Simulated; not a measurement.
**ZnCd3S4: relaxed-ion elastic tensor**

These are results of DFT PBE, scalar-relativistic, plane waves, PAW, not measurements. Settings: 420 eV plane-wave cutoff, Γ-centred 12×12×2 mesh, fixed occupations. No spin polarisation.

The cell, relaxed at this level:
```
CELL_PARAMETERS angstrom
4.09874 0.00000 0.00000
-2.04937 3.54961 0.00000
0.00000 0.00000 13.48971
ATOMIC_POSITIONS crystal
Zn 0.33333 0.66667 0.25006
Cd 0.00000 0.00000 0.00950
Cd 0.00000 0.00000 0.49268
Cd 0.66667 0.33333 0.75109
S 0.00000 0.00000 0.19956
S 0.00000 0.00000 0.68204
S 0.33333 0.66667 0.42459
S 0.66667 0.33333 0.94047
```

The structure comes from a generated guess, relaxed at this level; another structure or a mixture of phases may lie lower.

Task: Give the relaxed-ion elastic constants (GPa, Voigt order xx yy zz yz xz xy, on the Cartesian axes of the cell above).

Result:
C11 = 80.3, C12 = 43.9, C13 = 38.3, C14 = 0.5, C22 = 80.3, C23 = 38.3, C24 = -0.5, C33 = 100.8, C44 = 16.6, C55 = 16.6, C56 = 0.5, C66 = 18.2 GPa; the others vanish.

Task: Is the crystal stable against homogeneous strain?

Result: Yes: the least eigenvalue of the tensor is 16.5 GPa.

Task: And the moduli of a polycrystal (Hill averages)?

Result: B = 56 GPa, G = 19 GPa, E = 52 GPa, ν = 0.34.

Run time: a run of the PBE elastic-constant calculation behind this (8 atoms in its input) took 17 min of wall time on 4 threads of Arm Neoverse V2, with a peak memory of 1.6 GiB. The command was `dft run input.yaml --threads 4 --pin off --max-ram 8192MiB --backend cpu --events-out ev --progress --plain --runs-dir out`. The host was shared with other jobs. The program was a development build.
